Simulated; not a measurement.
**Yb5Si10Ru9: frames of a relaxation, V_Ru, charge +0, atoms relaxed at the host's cell**

Level of theory: PBE, no spin polarisation, scalar-relativistic; plane waves to 420 eV (PAW set soft_2), k-mesh 3×3×3.

Positions in Å and forces in eV/Å; free energies count from the last frame.

```
24
Lattice="-6.269 -2.090 -4.810 2.090 -6.269 4.810 -2.090 6.269 4.810" Properties=species:S:1:pos:R:3:forces:R:3 pbc="T T T" step=1 dE=0.067eV
Yb   -2.090   -2.090    4.810   -0.057    0.010   -0.193
Yb   -2.090    2.090    4.810    0.000    0.000    0.000
Yb    0.000    0.000    0.000    0.057   -0.010   -0.193
Yb   -4.179    0.000    0.000   -0.010   -0.057    0.193
Yb   -4.179   -4.179    0.000    0.010    0.057    0.193
Ru   -4.179    2.090    2.405   -0.017   -0.195    0.057
Ru   -2.090    0.000    7.214    0.195   -0.017   -0.057
Ru   -6.269    0.000   -2.405    0.017    0.195    0.057
Ru    0.000   -2.090    2.405   -0.195    0.017   -0.057
Ru   -2.090   -4.179    2.405   -0.285    0.229   -0.040
Ru   -2.090    0.000    2.405   -0.229   -0.285    0.040
Ru    0.000   -2.090    7.214    0.229    0.285    0.040
Ru   -4.179   -2.090   -2.405    0.000    0.000    0.000
Ru   -6.269    0.000    2.405    0.285   -0.229   -0.040
Si   -4.179   -4.179    3.538   -0.017   -0.037   -0.282
Si   -4.179    0.000    3.538    0.017    0.037   -0.282
Si   -4.179    4.179    3.538   -0.138    0.023    0.162
Si    0.000    0.000    3.538    0.138   -0.023    0.162
Si    0.000   -4.179    3.538    0.000    0.000    0.198
Si   -6.269    2.090    1.272    0.023    0.138   -0.162
Si   -2.090   -6.269    1.272   -0.023   -0.138   -0.162
Si   -2.090   -2.090    1.272    0.037   -0.017    0.282
Si    0.000    0.000    6.081   -0.037    0.017    0.282
Si   -2.090    2.090    1.272    0.000    0.000   -0.198
```

```
24
Lattice="-6.269 -2.090 -4.810 2.090 -6.269 4.810 -2.090 6.269 4.810" Properties=species:S:1:pos:R:3:forces:R:3 pbc="T T T" step=2 dE=0.011eV
Yb   -2.112   -2.087    4.756    0.019   -0.014    0.037
Yb   -2.090    2.090    4.810    0.000    0.000    0.000
Yb    0.022   -0.002   -0.054   -0.019    0.014    0.037
Yb   -4.182   -0.022    0.054    0.014    0.019   -0.037
Yb   -4.177   -4.157    0.054   -0.014   -0.019   -0.037
Ru   -4.184    2.086    2.404    0.044   -0.023    0.015
Ru   -2.086   -0.005    7.215    0.023    0.044   -0.015
Ru   -6.264    0.004   -2.405   -0.044    0.023    0.015
Ru   -0.004   -2.085    2.405   -0.023   -0.044   -0.015
Ru   -2.100   -4.182    2.400   -0.026    0.049    0.008
Ru   -2.087   -0.011    2.410   -0.049   -0.026   -0.008
Ru   -0.002   -2.079    7.219    0.049    0.026   -0.008
Ru   -4.179   -2.090   -2.405    0.000    0.000    0.000
Ru   -6.258    0.002    2.400    0.026   -0.049    0.008
Si   -4.183   -4.174    3.515    0.003   -0.046   -0.120
Si   -4.176   -0.006    3.515   -0.003    0.046   -0.120
Si   -4.189    4.177    3.554   -0.113    0.010    0.059
Si    0.010    0.002    3.554    0.113   -0.010    0.059
Si    0.000   -4.179    3.541    0.000    0.000    0.088
Si   -6.271    2.099    1.255    0.010    0.113   -0.059
Si   -2.087   -6.279    1.255   -0.010   -0.113   -0.059
Si   -2.095   -2.093    1.295    0.046    0.003    0.120
Si    0.006    0.004    6.104   -0.046   -0.003    0.120
Si   -2.090    2.090    1.269    0.000    0.000   -0.088
```

```
24
Lattice="-6.269 -2.090 -4.810 2.090 -6.269 4.810 -2.090 6.269 4.810" Properties=species:S:1:pos:R:3:forces:R:3 pbc="T T T" step=4 dE=0.000eV
Yb   -2.103   -2.089    4.760    0.000   -0.002   -0.002
Yb   -2.090    2.090    4.810    0.000    0.000    0.000
Yb    0.013   -0.001   -0.049    0.000    0.002   -0.002
Yb   -4.180   -0.013    0.049    0.002    0.000    0.002
Yb   -4.179   -4.166    0.049   -0.002    0.000    0.002
Ru   -4.183    2.089    2.400   -0.004    0.005    0.009
Ru   -2.089   -0.004    7.219   -0.005   -0.004   -0.009
Ru   -6.265    0.001   -2.409    0.004   -0.005    0.009
Ru   -0.001   -2.086    2.409    0.005    0.004   -0.009
Ru   -2.097   -4.189    2.395    0.004   -0.008   -0.009
Ru   -2.081   -0.007    2.415    0.008    0.004    0.009
Ru   -0.009   -2.082    7.224   -0.008   -0.004    0.009
Ru   -4.179   -2.090   -2.405    0.000    0.000    0.000
Ru   -6.262    0.009    2.395   -0.004    0.008   -0.009
Si   -4.182   -4.170    3.489   -0.003   -0.010   -0.010
Si   -4.177   -0.010    3.489    0.003    0.010   -0.010
Si   -4.205    4.178    3.571    0.015   -0.005   -0.012
Si    0.026    0.001    3.571   -0.015    0.005   -0.012
Si    0.000   -4.179    3.548    0.000    0.000   -0.002
Si   -6.270    2.115    1.238   -0.005   -0.015    0.012
Si   -2.089   -6.295    1.238    0.005    0.015    0.012
Si   -2.099   -2.092    1.321    0.010   -0.003    0.010
Si    0.010    0.003    6.130   -0.010    0.003    0.010
Si   -2.090    2.090    1.261    0.000    0.000    0.002
```

Caveats: 4f shell without a U, which puts 4f levels too near the Fermi level.

Wall times: PBE single point (25 atoms), 2.7 s; PBE cell relaxation (5 atoms), 15 s; PBE relaxation (24 atoms), 19 s. They ran on 8 threads of AMD EPYC 9R45 (Zen 5). Launch command: `dft run input.yaml --threads 8 --pin off --max-ram 14336MiB --backend cpu --events-out ev --progress --plain --runs-dir out`. The times give a sense of scale, and aren't a controlled comparison. The machines were shared, so the times are rough. The program was a development build.
